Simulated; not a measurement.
HfOS as a Janus 1T monolayer, 3 atoms and 38 valence electrons in a cell of about 299 Å³, was run 14 times in a PAW code, each time on 4 threads of Arm Neoverse V1 (shared host). The times are single readings and vary with the host's load.

| run | k mesh | irreducible k | cutoff (eV) | plane waves | bands | SCF iterations | wall time | peak host memory (GiB) |
| --- | --- | --- | --- | --- | --- | --- | --- | --- |
| relaxation, PBE | 12×12×1 | 19 | 420 | 5895 | 23 | 84 | 40 s | 0.64 |
| relaxation, r2SCAN | 12×12×1 | 19 | 500 | 7633 | 23 | 35 | 39 s | 1.1 |
| bands, PBE | 12×12×1 | 19 | 420 | 5871 | 23 | 9 | 6.4 s | 0.59 |
| single point, r2SCAN | 12×12×1 | 19 | 500 | 7633 | 23 | 8 | 12 s | 1 |
| single point, HSE06 | 6×6×1 | 7 | 420 | 5871 | 23 | 22 | 120 s | 3.5 |
| single point, PBE+SOC | 12×12×1 | 19 | 420 | 5871 | 46 | 10 | ? | ? |
| single point, PBE0 | 6×6×1 | 7 | 420 | 5871 | 23 | 23 | ? | ? |
| single point, LDA | 12×12×1 | 19 | 420 | 5871 | 23 | 9 | ? | ? |
| relaxation, PBEsol | 12×12×1 | 19 | 420 | 5787 | 23 | 40 | ? | ? |
| relaxation, LDA | 12×12×1 | 19 | 420 | 5727 | 23 | 55 | 24 s | 0.55 |
| single point, HSE06+SOC | 6×6×1 | 7 | 420 | 5871 | 46 | 19 | ? | ? |
| relaxation, HSE06 | 6×6×1 | 7 | 420 | 5895 | 23 | 77 | 3.8 min | 3.6 |
| single point, Hartree-Fock | 6×6×1 | 7 | 420 | 5871 | 23 | 34 | ? | ? |
| single point, LC-ωPBE | 6×6×1 | 7 | 420 | 5871 | 23 | 28 | ? | ? |

Q: Estimate the missing times and memories.

A:
```csv
run,wall time,peak host memory (GiB)
"single point, Hartree-Fock",2.4 min,3.6
"single point, LC-ωPBE",96 s,4
"single point, LDA",5.4 s,0.56
"relaxation, PBEsol",22 s,0.62
"single point, HSE06+SOC",11 min,4.7
"single point, PBE0",110 s,3.5
"single point, PBE+SOC",31 s,1.5
```

Only the levels marked +SOC include spin-orbit coupling.
